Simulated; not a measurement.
## Band structure of TiBr2

```
Ti Br
1.0
     0.00000    3.28931    3.28931
     3.28931    0.00000    3.28931
     3.28931    3.28931    0.00000
Ti Br
1 2
Direct
  0.00000 0.00000 0.00000
  0.25000 0.25000 0.25000
  0.75000 0.75000 0.75000
```

Atoms are numbered in the order listed.

The structure comes from a relaxation in the same program, started in the fluorite type, and has space group Fm-3m. Whether it is a known phase or the ground state wasn't checked.

All numbers below come from an electronic-structure code, DFT, PBE, all-electron LAPW, scalar-relativistic.

Numerical set-up: a Γ-centred 12×12×12 k mesh, Fermi–Dirac smearing of 0.05 eV, basis error target 0.5 meV/atom, no spin polarisation.

Points in fractions of the reciprocal vectors of this cell: Γ (0, 0, 0), X (0.5, 0, 0.5), U (0.625, 0.25, 0.625), K (0.375, 0.375, 0.75), L (0.5, 0.5, 0.5), W (0.5, 0.25, 0.75). The path joins them by straight lines in the order Γ–X–U–K–Γ–L–W–X; legs that retrace an earlier one aren't tabulated. Energies are in eV from the Fermi level.

(1) List the levels at X between -14 and 3 eV.

(2) List the levels at K between -14 and 3 eV.

(3) List the levels at W between -14 and 3 eV.

(4) What is the band gap?

Answers

(1) -7.51, -6.32 (×2), -3.28 (×2), -2.23, -0.47, 0.19, 0.50, 1.12 (×2).

(2) -7.25, -6.25, -6.03, -3.85, -3.64, -2.53, -0.12, 0.19, 0.56, 0.84, 1.19.

(3) -7.12, -6.86, -4.97 (×2), -3.15, -2.45, 0.05, 0.12, 0.61 (×2), 1.24.

(4) None at this level of theory (metallic, semimetallic, or a small gap that the functional closes).

Timing: the run behind this (3 atoms in its input) took 65 s (wall time) on one thread (processor not recorded). The program was a development build.
